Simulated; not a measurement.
## Structures of PdC$_{3}$: which is lowest?

Plane-wave DFT with scalar-relativistic PAW potentials, cutoff 420 eV, Γ-centred meshes chosen by cell and gap, Gaussian smearing with energies taken to zero width. Every cell was relaxed (cell and atoms) in a run of its own, within the symmetry of its start. Functional: PBE.

Relaxed structures (starts from databases or built by putting these elements on another compound's sites):
A. Pm-3n, 8 atoms in the computed cell, a = 4.200 Å; sites (symmetry × multiplicity) Pd m-3. × 2, C -4m.2 × 6; start: built
B. Pm-3m, 4 atoms in the computed cell, a = 3.362 Å; sites (symmetry × multiplicity) Pd m-3m × 1, C 4/mm.m × 3; start: built
C. Fm-3m, 4 atoms in the computed cell, a = 5.292 Å; sites (symmetry × multiplicity) Pd m-3m × 4, C -43m × 8 + m-3m × 4; start: built

Problem. Rank them by energy. Could pressure change the order?

Solution.
```tsv
structure	group	E − E(lowest) (meV/atom)	V (Å³/atom)	gap on mesh (eV)
A	Pm-3n	0.0	9.26	0.00
C	Fm-3m	137	9.26	0.00
B	Pm-3m	210	9.50	0.00
```

A is lowest, 137 meV/atom under C. The two lowest differ in volume by under 3 %, too little for a first-order estimate of what pressure does to that pair (other pairs aren't weighed here); with rigid cells even 3 % in favour of the higher one would need about 79 GPa. Other structures may lie lower than all of these, and vibrations aren't counted.

Run times: 3 timed runs behind this (PBE cell relaxation; inputs of 4 to 8 atoms) took 7 to 13 s of wall time each, on one thread of Intel Xeon 6975P-C (Granite Rapids). Launch command: `dft run input.yaml --threads 1 --pin off --max-ram 2560MiB --backend cpu --events-out ev --progress --plain --runs-dir out`. The hosts were shared, and the program was a development build.
